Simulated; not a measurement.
# The perfect (5,0) C nanotube, part 2 of 3

What gap, if any, does the (5,0) C nanotube have, and how does it change with the functional and under strain?

DFT PBE, plane waves, PAW; relaxation of a wire's period (the session's first sound run).

So far. Step 2 (The relaxed wire): The cell's length comes to 4.260 Å with spin left out.

### 3. The perfect wire

This step: DFT PBE, plane waves, PAW; channels and complex bands of a perfect wire.

At the relaxed period the Bloch states of the perfect wire are found at each energy: those that move forward count the open channels, and those that decay describe how a disturbance dies away inside the wire itself. An energy step of 0.035 eV is under the 0.039 eV that the program asks for its thermal average at 300 K.

File input.yaml:

```yaml
crystal:
  lattice:
    - [10.714, 0.0, 0.0]
    - [0.0, 10.523, 0.0]
    - [0.0, 0.0, 4.259690959]
  atoms:
    - { symbol: C, position: [0.347238358, 0.614425262, 0.001561963] }
    - { symbol: C, position: [0.347238358, 0.385574738, 0.001561963] }
    - { symbol: C, position: [0.558958073, 0.687400837, 0.002031678] }
    - { symbol: C, position: [0.558958073, 0.312599163, 0.002031678] }
    - { symbol: C, position: [0.685859347, 0.5, 0.000304533] }
    - { symbol: C, position: [0.347238358, 0.614425262, 0.331771371] }
    - { symbol: C, position: [0.347238358, 0.385574738, 0.331771371] }
    - { symbol: C, position: [0.558958073, 0.687400837, 0.331301656] }
    - { symbol: C, position: [0.558958073, 0.312599163, 0.331301656] }
    - { symbol: C, position: [0.685859347, 0.5, 0.3330288] }
    - { symbol: C, position: [0.314181269, 0.5, 0.500304533] }
    - { symbol: C, position: [0.441082543, 0.687400837, 0.502031678] }
    - { symbol: C, position: [0.441082543, 0.312599163, 0.502031678] }
    - { symbol: C, position: [0.652802258, 0.614425262, 0.501561963] }
    - { symbol: C, position: [0.652802258, 0.385574738, 0.501561963] }
    - { symbol: C, position: [0.314181269, 0.5, 0.8330288] }
    - { symbol: C, position: [0.441082543, 0.687400837, 0.831301656] }
    - { symbol: C, position: [0.441082543, 0.312599163, 0.831301656] }
    - { symbol: C, position: [0.652802258, 0.614425262, 0.831771371] }
    - { symbol: C, position: [0.652802258, 0.385574738, 0.831771371] }
kpoints:
  mp_grid: { grid: [1, 1, 19] }
  band_path: { path: ["Γ", Z], npoints: 50 }
scf:
  occupations: { method: fermi_dirac, width: 0.05 }
hamiltonian:
  xc: pbe
output:
  transmission:
    e_range: [-2, 2]
    de: 0.035
    kmesh: [1, 1]
    reduced_basis: true
    leads: [[0, 0]]
  dos: { e_range: [-5, 4] }
  write_potential: true
  write_density: true
  volumetric_format: npy
  elf: true
```

The run is started by

```console
> dft run input.yaml --threads 8 --pin off --max-ram 16384MiB --backend cpu --events-out ev --progress --plain --runs-dir out
```

Numbers of over 12 decimals in the logs are rounded to 6 here.

Log:

```text
[...]
Crystal: 20 atoms, lattice volume = 480.252 Å³
Basis set: ecut = 420 eV, 9351 PW (Γ)
Bands: 60, of which v1, the nominal top of the filled ones, is band 40 counted from 1 (39 counted from 0)
Symmetry: 8 space group operations
[...]
k-points: 10 of 19
[...]
SCF iter   1: F=—  HF=-5008.819733 eV  |F-HF|=—  |Δ(HF+E_count)|=         —  Δρ=5.73e-3  dr2=9.66e-2  ethr=1.77e-3  ⟨swp⟩=15.2  Hψ=4333  notcnv=0  defer=53
[...]
SCF iter   7: F=-5008.830813 eV  HF=-5008.830813 eV  |F-HF|=1.36e-9  |Δ(HF+E_count)|=   6.96e-8  Δρ=1.27e-6  dr2=1.49e-8  ethr=1.25e-10  ⟨swp⟩=18.1  Hψ=3008  notcnv=0
SCF 1 converged in 7 iterations: F = -5008.830813 eV  dr2 = 1.49e-8
[...]
NSCF: frozen V_eff on 51 k-points
transmission: 6 of 6 steps passed
WARN: The output density's exchange-correlation potential varies sharply where the density is thin. Do not read a vacuum level from v_tot or v_xc, or from such a field of the output density. On a cell that repeats whose density bears no net charge and no dipole along the vacuum's axis use v_es (v_loc + v_h of the components); under efield.dipole_correction with no amplitude use v_es + v_field, which holds any externa [...]
SCF converged after 7 iterations
Free energy (F): -5008.830813 eV
[...]
Internal energy: -5008.796555 eV  (E = F + TS)
E sigma→0 (E₀):  -5008.813684 eV
Entropy (-TS):   -0.034258 eV (-1.713 meV/atom)
Fermi energy:    -0.840279 eV
[...]
--- Band table (eV; the first three rows and the last of 10) ---
  k-point 0: bands = [... 36 lower, -1.7556, -1.4257, -1.3503, -0.8349, -0.7512, -0.4242, -0.1890, 1.4229, ... 16 higher]
  k-point 1: bands = [... 36 lower, -1.5955, -1.5572, -1.5509, -0.8597, -0.7755, -0.2284, -0.0227, 1.4325, ... 16 higher]
  k-point 2: bands = [... 36 lower, -1.9616, -1.9438, -1.1969, -0.9338, -0.8358, 0.1508, 0.3337, 1.4639, ... 16 higher]
  k-point 9: bands = [... 36 lower, -2.5973, -2.5834, -2.3666, -2.3577, 1.5463, 1.9139, 2.5121, 2.5664, ... 16 higher]
--- Transmission ---
  basis      : 985 plane waves across, 6 finite elements along
  points     : 1, standing for a mesh of 1 x 1
  filling    : by the input's occupations and mesh, since the crystals that have channels conduct as metals do. If one of these is a semiconductor, that mesh has misplaced its level
  energies   : 115 from -2.000000 to 1.990000 eV about the Fermi level, 0.035000 eV apart; the leads are filled to 0.000000 eV, and channels, transmission and decay are at -0.005000 eV
  crystal 0  : C20, at the sites [0, 0], period 4.2597 Å: whole cells are its period
    offset         : up to 0.0000 Å between an atom of the period and one for which it stands
    filled         : 3.2 meV under the level at which it is neutral
    channels       : 3.000000e0 a spin
    conductance    : 1.1135e14 S/m² at 300 K; may be off by some 0.1 % by where its bands' edges are placed, 1.6 % from the distance to neutral
```

It took 8.8 min on 8 threads of AMD EPYC 9R14 (Zen 4), shared host; peak memory 9.8 GiB; 53 min of CPU time.

In the SCF lines HF is the Harris–Foulkes energy and dr2 the Hartree energy of the density residual, in eV; the loop may stop once dr2 is under the threshold and the program's other checks hold. Hψ counts applications of the Hamiltonian.

Numbers from this step:

```yaml
energy_at_zero_smearing: -5008.8137 eV
channels_at_the_energy_nearest_the_fermi_level_one_spin: 3
conductance_of_the_lead_as_this_run_defines_it: 1.620 G₀
band_gap: 0 eV
```

Open channels of the lead, one spin against energy, zero at the Fermi level:

```csv
energy (eV),"open channels of the lead, one spin"
-2.00,5
-1.90,5
-1.79,4
-1.69,4
-1.58,4
-1.48,4
-1.37,4
-1.23,4
-1.12,4
-1.02,4
-0.92,5
-0.81,5
-0.70,5
-0.60,5
-0.49,3
-0.39,3
-0.28,3
-0.18,1
-0.07,1
-0.01,3
0.07,2
0.17,1
0.28,1
0.38,1
0.48,2
0.59,2
0.69,3
0.80,3
0.91,3
1.01,3
1.11,3
1.22,3
1.36,3
1.47,3
1.57,3
1.68,3
1.78,3
1.89,3
1.99,3
```

The slowest values at each energy, most degenerate partners merged, listed up to 1.5 1/Å. Im kz of the slowest decaying states against energy, zero at the Fermi level:

```csv
energy (eV),decay 1 (Å⁻¹),decay 2 (Å⁻¹),decay 3 (Å⁻¹),decay 4 (Å⁻¹)
-2.0000,0.198,0.257,0.392,0.402
-1.7550,0.0361,0.258,0.296,0.413
-1.5100,0.0689,0.301,0.329,0.430
-1.2650,0.0713,0.336,0.357,0.446
-0.9850,0.0393,0.367,0.386,0.461
-0.7400,0.390,0.408,0.473,0.481
-0.4950,0.0197,0.0514,0.409,0.428
-0.2500,0.0682,0.0874,0.425,0.446
-0.0050,0.0756,0.0982,0.438,0.462
0.2400,0.0597,0.0928,0.187,0.240
0.4850,0.0673,0.300,0.353,0.457
0.7650,0.414,0.465,0.490,0.505
1.0100,0.471,0.478,0.482,0.517
1.2550,0.463,0.466,0.474,0.521
1.5000,0.439,0.442,0.477,0.523
1.7450,0.405,0.407,0.478,0.524
```

The electronic bands at the labelled points (eV, zero at the Fermi level):

| point | band 37 | band 38 | band 39 | band 40 | band 41 | band 42 | band 43 | band 44 |
| --- | --- | --- | --- | --- | --- | --- | --- | --- |
| Γ | -0.92 | -0.59 | -0.51 | 0.01 | 0.09 | 0.42 | 0.65 | 2.26 |
| halfway | -2.31 | -2.30 | -0.53 | -0.50 | 0.80 | 2.14 | 2.33 | 2.53 |
| Z | -1.64 | -1.64 | -1.63 | -1.63 | 2.57 | 2.57 | 3.48 | 3.48 |

Electrostatic potential energy in the ca plane at fractional y = 0.313, with atoms of C within 0.2 Å of it. With pseudopotentials it is smooth inside the atoms' cores, unlike the true potential.

Ten even steps from '_' (-61 eV) to '@' (4 eV), each cell a mean:
```
@@@@@@@@@@@@@@@@@@@@@@@@@@@@
@@@@@@@@@@@@@@@@@@@@@@@@@@@@
@@@@@@@@@@@@@@@@@@@@@@@@@@@@
@@@@@@@@@@@@@@@@@@@@@@@@@@@@
@@@@@@@@@@@@@@@@@@@@@@@@@@@@
@@@@@@@@@@@@@@@@@@@@@@@@@@@@
@@@@@@@@@@@@@@@@@@@@@@@@@@@@
@@@@@@@@@@@@%%%%%%@@%%%%%%@@
%%%%@@%%%%%%%%%%%%%%%%%%%%%%
::==##++::::++%%%%@@@@%%**--
__..++::____--%%@@@@@@%%==__
--++##**====++##%%%%%%##**==
%%%%@@%%%%++::..--**==....==
%%@@@@@@%%++..__..++--____--
%%%%@@%%%%##**++**%%##++++##
%%%%%%%%%%%%%%@@@@@@@@@@%%%%
%%@@@@@@%%@@@@@@@@@@@@@@@@@@
@@@@@@@@@@@@@@@@@@@@@@@@@@@@
@@@@@@@@@@@@@@@@@@@@@@@@@@@@
@@@@@@@@@@@@@@@@@@@@@@@@@@@@
@@@@@@@@@@@@@@@@@@@@@@@@@@@@
@@@@@@@@@@@@@@@@@@@@@@@@@@@@
@@@@@@@@@@@@@@@@@@@@@@@@@@@@
@@@@@@@@@@@@@@@@@@@@@@@@@@@@
```
Columns run along c (4.3 Å; values clipped at the 3rd and 97th percentile), rows up along a (10.7 Å). Atoms in or near the plane, at fractional coordinates: C at (0.00, 0.56), C at (0.33, 0.56), C at (0.50, 0.44), C at (0.83, 0.44).

Valence density in the ca plane at fractional y = 0.313, with atoms of C within 0.2 Å of it. It is the smooth field of the valence electrons, not physical close to the nuclei.

Ten even steps from '_' (0.0 e/Å³) to '@' (1.9 e/Å³), each cell a mean:
```
____________________________
____________________________
____________________________
____________________________
____________________________
____________________________
______________....____..____
..______....::::::..::::::::
--::..::--====--::..::--====
####****##%%##--......::**%%
@@@@@@@@@@@@##--..__..::**@@
##++==++**%%%%++--::::==##@@
==::....--**@@%%%%##%%%%@@%%
--..__..::**@@@@@@@@@@@@@@##
--::....--++****==--==++****
--::::::------::..__....----
..............__________....
____________________________
____________________________
____________________________
____________________________
____________________________
____________________________
____________________________
```
Columns run along c (4.3 Å), rows up along a (10.7 Å). Atoms in or near the plane, at fractional coordinates: C at (0.00, 0.56), C at (0.33, 0.56), C at (0.50, 0.44), C at (0.83, 0.44).

ELF in the ca plane at fractional y = 0.313, with atoms of C within 0.2 Å of it. It is the smooth field of the valence electrons, not physical close to the nuclei.

Values, 24 rows by 14 columns, each cell a mean:
```
0.00 0.00 0.00 0.00 0.00 0.00 0.00 0.00 0.00 0.00 0.00 0.00 0.00 0.00
0.00 0.00 0.00 0.00 0.00 0.00 0.00 0.00 0.00 0.00 0.00 0.00 0.00 0.00
0.00 0.00 0.00 0.00 0.00 0.01 0.01 0.01 0.01 0.01 0.01 0.01 0.01 0.01
0.01 0.00 0.00 0.00 0.01 0.03 0.05 0.06 0.06 0.05 0.05 0.06 0.06 0.04
0.06 0.01 0.00 0.01 0.04 0.13 0.21 0.22 0.20 0.18 0.19 0.22 0.22 0.16
0.17 0.04 0.01 0.02 0.12 0.32 0.45 0.46 0.42 0.39 0.41 0.45 0.46 0.38
0.32 0.09 0.02 0.05 0.24 0.51 0.63 0.63 0.60 0.58 0.59 0.62 0.63 0.57
0.50 0.20 0.06 0.13 0.41 0.69 0.75 0.67 0.61 0.60 0.60 0.65 0.73 0.73
0.70 0.45 0.34 0.39 0.62 0.85 0.88 0.71 0.48 0.39 0.43 0.64 0.85 0.88
0.44 0.59 0.78 0.68 0.45 0.61 0.79 0.64 0.31 0.13 0.22 0.55 0.78 0.69
0.12 0.56 0.91 0.73 0.20 0.24 0.58 0.52 0.20 0.05 0.13 0.43 0.61 0.36
0.60 0.58 0.68 0.61 0.56 0.78 0.87 0.70 0.44 0.34 0.39 0.62 0.85 0.84
0.62 0.30 0.14 0.22 0.52 0.75 0.62 0.36 0.59 0.84 0.70 0.38 0.52 0.75
0.54 0.22 0.06 0.14 0.45 0.64 0.40 0.17 0.56 0.89 0.72 0.23 0.29 0.61
0.70 0.39 0.23 0.31 0.61 0.85 0.85 0.64 0.56 0.60 0.57 0.60 0.80 0.87
0.69 0.55 0.50 0.52 0.64 0.80 0.83 0.63 0.33 0.17 0.25 0.54 0.80 0.83
0.67 0.63 0.62 0.62 0.65 0.69 0.66 0.41 0.13 0.03 0.08 0.32 0.61 0.69
0.57 0.54 0.51 0.53 0.57 0.57 0.49 0.24 0.06 0.01 0.03 0.18 0.43 0.56
0.35 0.32 0.29 0.30 0.34 0.35 0.28 0.11 0.03 0.01 0.01 0.08 0.23 0.34
0.14 0.12 0.11 0.12 0.13 0.13 0.09 0.03 0.01 0.00 0.01 0.02 0.08 0.12
0.03 0.03 0.02 0.03 0.03 0.03 0.02 0.01 0.00 0.00 0.00 0.00 0.02 0.03
0.01 0.01 0.01 0.01 0.01 0.00 0.00 0.00 0.00 0.00 0.00 0.00 0.00 0.00
0.00 0.00 0.00 0.00 0.00 0.00 0.00 0.00 0.00 0.00 0.00 0.00 0.00 0.00
0.00 0.00 0.00 0.00 0.00 0.00 0.00 0.00 0.00 0.00 0.00 0.00 0.00 0.00
```
Columns run along c (4.3 Å), rows up along a (10.7 Å). Atoms in or near the plane, at fractional coordinates: C at (0.00, 0.56), C at (0.33, 0.56), C at (0.50, 0.44), C at (0.83, 0.44).

By hand: the program gives 1.1135 × 10^14 S/m² over the cell's cross-section of 112.74 Å² = 1.127 × 10^-18 m², so one cell conducts 1.255 × 10^-4 S. Divided by G0 = 2e²/h = 7.748 × 10^-5 S this is 1.62 G0, a resistance of 7.97 kΩ.

At the computed energy nearest the Fermi level there are 3 channels a spin, and the thermal average gives 1.62 G₀.

### 4. Another level of theory, level LDA, cutoff 420 eV

This step: DFT LDA, plane waves, PAW; bands of a perfect wire at the PBE geometry.

The atoms stay at the PBE geometry and the functional changes. At fixed atoms LDA and the gradient-corrected functionals usually give like bands; this run checks that. Against the first PBE run of this kind, the mesh along the wire has 15 points against 19.

input.yaml: that of step 3 with these lines changed.

```diff
@@ -27,3 +27,3 @@
 kpoints:
-  mp_grid: { grid: [1, 1, 19] }
+  mp_grid: { grid: [1, 1, 15] }
   band_path: { path: ["Γ", Z], npoints: 50 }
@@ -32,14 +32,2 @@
 hamiltonian:
-  xc: pbe
-output:
-  transmission:
-    e_range: [-2, 2]
-    de: 0.035
-    kmesh: [1, 1]
-    reduced_basis: true
-    leads: [[0, 0]]
-  dos: { e_range: [-5, 4] }
-  write_potential: true
-  write_density: true
-  volumetric_format: npy
-  elf: true
+  xc: lda
```

Log:

```text
[...]
Crystal: 20 atoms, lattice volume = 480.252 Å³
Basis set: ecut = 420 eV, 9351 PW (Γ)
Bands: 60, of which v1, the nominal top of the filled ones, is band 40 counted from 1 (39 counted from 0)
Symmetry: 8 space group operations
[...]
k-points: 8 of 15
[...]
SCF iter   1: F=—  HF=-4849.132305 eV  |F-HF|=—  |Δ(HF+E_count)|=         —  Δρ=5.89e-3  dr2=1.02e-1  ethr=1.77e-3  ⟨swp⟩=14.8  Hψ=3475  notcnv=0  defer=42
[...]
SCF iter   7: F=-4849.117898 eV  HF=-4849.117898 eV  |F-HF|=1.92e-9  |Δ(HF+E_count)|=   3.91e-8  Δρ=1.52e-6  dr2=1.30e-8  ethr=1.25e-10  ⟨swp⟩=20.4  Hψ=2525  notcnv=0
SCF 1 converged in 7 iterations: F = -4849.117898 eV  dr2 = 1.30e-8
[...]
SCF converged after 7 iterations
Free energy (F): -4849.117898 eV
[...]
Internal energy: -4849.080892 eV  (E = F + TS)
E sigma→0 (E₀):  -4849.099395 eV
Entropy (-TS):   -0.037006 eV (-1.850 meV/atom)
Fermi energy:    -1.109684 eV
[...]
--- Band table (eV; the first three rows and the last of 8) ---
  k-point 0: bands = [... 36 lower, -2.0038, -1.6756, -1.5995, -1.1000, -1.0186, -0.6882, -0.4578, 1.1566, ... 16 higher]
  k-point 1: bands = [... 36 lower, -1.9346, -1.8986, -1.7117, -1.1386, -1.0557, -0.3978, -0.2054, 1.1698, ... 16 higher]
  k-point 2: bands = [... 36 lower, -2.4400, -2.4275, -1.2991, -1.2538, -1.0870, 0.1074, 0.2827, 1.2160, ... 16 higher]
  k-point 7: bands = [... 36 lower, -2.8844, -2.8697, -2.5908, -2.5823, 1.2488, 1.7135, 2.1772, 2.2305, ... 16 higher]
```

Elapsed: 5.4 s, on 8 threads; peak memory 1.8 GiB.

Numbers from this step:

```
energy at zero smearing : -4849.0994 eV
```

The electronic bands at the labelled points (eV, zero at the Fermi level):

```
  point  band 37  band 38  band 39  band 40  band 41  band 42  band 43  band 44
      Γ    -0.89    -0.57    -0.49     0.01     0.09     0.42     0.65     2.27
halfway    -2.29    -2.29    -0.51    -0.49     0.83     2.14     2.32     2.51
      Z    -1.63    -1.63    -1.62    -1.62     2.59     2.59     3.45     3.45
```

Bands cross the Fermi level, as under PBE at the relaxed period.

### 5. Levels at the same atoms, level PBEsol, cutoff 420 eV

This step: DFT PBEsol, plane waves, PAW; bands of a perfect wire at the PBE geometry.

The atoms stay at the PBE geometry and the functional changes. At fixed atoms LDA and the gradient-corrected functionals usually give like bands; this run checks that. Against the first PBE run of this kind, the mesh along the wire has 15 points against 19.

input.yaml: that of step 4 with these lines changed.

```diff
@@ -32,2 +32,2 @@
 hamiltonian:
-  xc: lda
+  xc: pbesol
```

Log:

```text
[...]
Crystal: 20 atoms, lattice volume = 480.252 Å³
Basis set: ecut = 420 eV, 9351 PW (Γ)
Bands: 60, of which v1, the nominal top of the filled ones, is band 40 counted from 1 (39 counted from 0)
Symmetry: 8 space group operations
[...]
k-points: 8 of 15
[...]
--- Band table (eV; the first three rows and the last of 8) ---
  k-point 0: bands = [... 36 lower, -1.8250, -1.4750, -1.4016, -0.8765, -0.7937, -0.4766, -0.2417, 1.3792, ... 16 higher]
  k-point 1: bands = [... 36 lower, -1.7337, -1.7004, -1.5301, -0.9163, -0.8324, -0.1859, 0.0111, 1.3944, ... 16 higher]
  k-point 2: bands = [... 36 lower, -2.2400, -2.2305, -1.1010, -1.0347, -0.8823, 0.3224, 0.5019, 1.4458, ... 16 higher]
  k-point 7: bands = [... 36 lower, -2.6773, -2.6626, -2.3836, -2.3753, 1.4392, 1.9062, 2.4303, 2.4844, ... 16 higher]
[key lines of the parts left out:]
SCF converged after 7 iterations
Free energy (F): -4923.834023 eV
Fermi energy:    -0.892216 eV
```

Run time: 5.4 s. Hardware: 8 threads; peak memory 1.8 GiB.

Electronic bands along the path, in eV, zero at the Fermi level:

| point | band 37 | band 38 | band 39 | band 40 | band 41 | band 42 | band 43 | band 44 |
| --- | --- | --- | --- | --- | --- | --- | --- | --- |
| Γ | -0.93 | -0.58 | -0.51 | 0.02 | 0.10 | 0.42 | 0.65 | 2.27 |
| halfway | -2.31 | -2.31 | -0.52 | -0.50 | 0.79 | 2.14 | 2.33 | 2.54 |
| Z | -1.64 | -1.64 | -1.63 | -1.63 | 2.56 | 2.56 | 3.49 | 3.49 |

Bands cross the Fermi level, as under PBE at the relaxed period.

### 6. Levels at the same atoms, level r2SCAN, cutoff 500 eV

This step: DFT r2SCAN, plane waves, PAW; bands of a perfect wire at the PBE geometry.

The atoms stay at the PBE geometry and the functional changes. r2SCAN also reads the kinetic-energy density; it often gives larger moments and wider gaps than PBE, at a higher cost. Against the first PBE run of this kind, the cutoff is 500 eV against 420 and the mesh along the wire has 15 points against 19.

input.yaml: that of step 5 with these lines changed.

```diff
@@ -32,2 +32,2 @@
 hamiltonian:
-  xc: pbesol
+  xc: r2scan
```

Log:

```text
[...]
Crystal: 20 atoms, lattice volume = 480.252 Å³
Basis set: ecut = 500 eV, 12227 PW (Γ), exchange–correlation on 320×320×128 points (64 copies of the dense FFT grid, shifted against one another)
Bands: 60, of which v1, the nominal top of the filled ones, is band 40 counted from 1 (39 counted from 0)
Symmetry: 8 space group operations
[...]
k-points: 8 of 15
[...]
--- Band table (eV; the first three rows and the last of 8) ---
  k-point 0: bands = [... 36 lower, -1.8713, -1.5412, -1.4548, -0.9096, -0.8155, -0.4525, -0.1993, 1.5043, ... 16 higher]
  k-point 1: bands = [... 36 lower, -1.8107, -1.7673, -1.5689, -0.9528, -0.8571, -0.1475, 0.0652, 1.5231, ... 16 higher]
  k-point 2: bands = [... 36 lower, -2.3425, -2.3256, -1.1353, -1.0808, -0.8986, 0.3910, 0.5841, 1.5841, ... 16 higher]
  k-point 7: bands = [... 36 lower, -2.8187, -2.8056, -2.5090, -2.5026, 1.5637, 2.0556, 2.6467, 2.7086, ... 16 higher]
[key lines of the parts left out:]
SCF converged after 7 iterations
Free energy (F): -5022.510177 eV
Fermi energy:    -0.920015 eV
```

It took 9.2 s on 8 threads; peak memory 2.7 GiB; 68 s of CPU time.

Electronic bands along the path, in eV, zero at the Fermi level:

| point | band 37 | band 38 | band 39 | band 40 | band 41 | band 42 | band 43 | band 44 |
| --- | --- | --- | --- | --- | --- | --- | --- | --- |
| Γ | -0.95 | -0.62 | -0.53 | 0.01 | 0.10 | 0.47 | 0.72 | 2.42 |
| halfway | -2.44 | -2.43 | -0.56 | -0.54 | 0.86 | 2.30 | 2.50 | 2.72 |
| Z | -1.75 | -1.75 | -1.74 | -1.74 | 2.73 | 2.73 | 3.74 | 3.74 |

Bands cross the Fermi level, as under PBE at the relaxed period.

(Continued in part 3 of 3.)

[Logs are printed without paths, hosts, clocks, repeated set-up lines and the standing remarks that a program may print on its own settings, such as how far it seeks lower states.]

[Hosts, paths, dates, database ids (printed as entryN), source tags and the programs' standing remarks are cut or masked in the printed files.]
